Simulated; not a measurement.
Method: DFT PBE, scalar-relativistic, plane waves, PAW. All cells share a 420 eV cutoff and Γ-centred k meshes spaced at most about 0.3 Å⁻¹ (2π included). No spin polarisation in the final relaxations.

Temperature and zero-point effects are left out.

Two relaxed structures of Ga₂AsP:

A.

Space group P3m1 (No. 156). a = 3.963 Å, b = 3.963 Å, c = 6.534 Å, α = 90.00°, β = 90.00°, γ = 120.00°
```json
{"atom": "Ga", "site": "1c", "symmetry": "3m.", "x": "0.6667", "y": "0.3333", "z": "0.9923"}
{"atom": "Ga", "site": "1a", "symmetry": "3m.", "x": "0.0000", "y": "0.0000", "z": "0.5079"}
{"atom": "P", "site": "1a", "symmetry": "3m.", "x": "0.0000", "y": "0.0000", "z": "0.8745"}
{"atom": "As", "site": "1c", "symmetry": "3m.", "x": "0.6667", "y": "0.3333", "z": "0.3733"}
```

B.

Space group P-4m2 (No. 115). a = 3.976 Å, b = 3.976 Å, c = 5.625 Å, α = 90.00°, β = 90.00°, γ = 90.00°
| atom | site | symmetry | x | y | z |
| --- | --- | --- | --- | --- | --- |
| Ga | 2g | 2mm. | 0.5000 | 0.0000 | 0.7591 |
| P | 1b | -4m2 | 0.5000 | 0.5000 | 0.0000 |
| As | 1d | -4m2 | 0.0000 | 0.0000 | 0.5000 |

Question: Which would you expect to be lower, and how large is the difference?

Answer: B is lower, by 12 meV/atom. A has P and As ordered on wurtzite sites, space group P3m1 (No. 156), 22.2 Å³/atom and a gap of 0.71 eV on its mesh; B has P and As ordered on zinc blende sites, space group P-4m2 (No. 115), 22.2 Å³/atom and a gap of 0.81 eV. Counting As or P atoms around Ga (for each partner element, those within 1.25 times its shortest distance or 1.15 times the sum of covalent radii, where it is the nearest in units of that sum or under 1.3), A and B both have Ga 4. Both come from invented guesses.

Kohn–Sham gaps at this level usually fall short of measured ones. Cells relaxed within their symmetry can be saddle points.

Of two of the runs behind this (PBE cell relaxation; inputs of 4 atoms), the shorter needed 57 s of wall time and the longer 62 s, on one thread of AMD EPYC 7R43 (Zen 3). Launch command: `dft run input.yaml --threads 1 --pin off --max-ram 2560MiB --backend cpu --events-out ev --progress --plain --runs-dir out`. The hosts were shared with other jobs. The program was a development build.
